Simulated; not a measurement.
Method: DFT PBE, scalar-relativistic, plane waves, PAW. All cells share a 420 eV cutoff and Γ-centred k meshes spaced at most about 0.3 Å⁻¹ (about 0.25 or finer for metals, 2π included). No spin polarisation in the final relaxations.

These are static total energies at zero pressure. All come from trial cells, and lower structures may exist.

Question: These unrelaxed guesses for AlAs are each relaxed within their symmetry. Order them by the energy at which they end, lowest first.
A.

```
Al As
1.0
     3.56573    0.00000    0.00000
    -1.78286    3.08801    0.00000
     0.00000    0.00000   11.74971
Al As
4 4
Direct
  0.33333 0.66667 0.87500
  0.66667 0.33333 0.12500
  0.66667 0.33333 0.37500
  0.33333 0.66667 0.62500
  0.66667 0.33333 0.75000
  0.00000 0.00000 0.00000
  0.33333 0.66667 0.25000
  0.00000 0.00000 0.50000
```

B.

```
Al As
1.0
    -1.70475    1.70475    5.83097
     1.70475   -1.70475    5.83097
     1.70475    1.70475   -5.83097
Al As
2 2
Direct
  0.00000 0.00000 0.00000
  0.75000 0.25000 0.50000
  0.50000 0.50000 0.00000
  0.25000 0.75000 0.50000
```

Answer: A (ends in P6_3/mmc, 0 meV/atom), B (ends in I4_1/amd, 0.32 eV/atom).

No dispersion correction is applied, so the spacing and binding between layers, chains or molecules are poorly described (I4_1/amd), and this can change margins and order among such cells. Cells relaxed within their symmetry can be saddle points. The part of the Crystallography Open Database at hand lists AlAs in space group No. 216, which no cell shown has. Some structure types and database cells were kept out of the candidates from the start, so a known form may be missing.

Run times: of two of the runs behind this (PBE cell relaxation; inputs of 4 to 8 atoms), the shorter took 91 s of wall time and the longer 5.4 min, on one thread of Arm Neoverse N1 or Arm Neoverse V1. Launch command: `dft run input.yaml --threads 1 --pin off --max-ram 2048MiB --backend cpu --events-out ev --progress --plain --runs-dir out`. The hosts were shared with other jobs. The program was a development build.
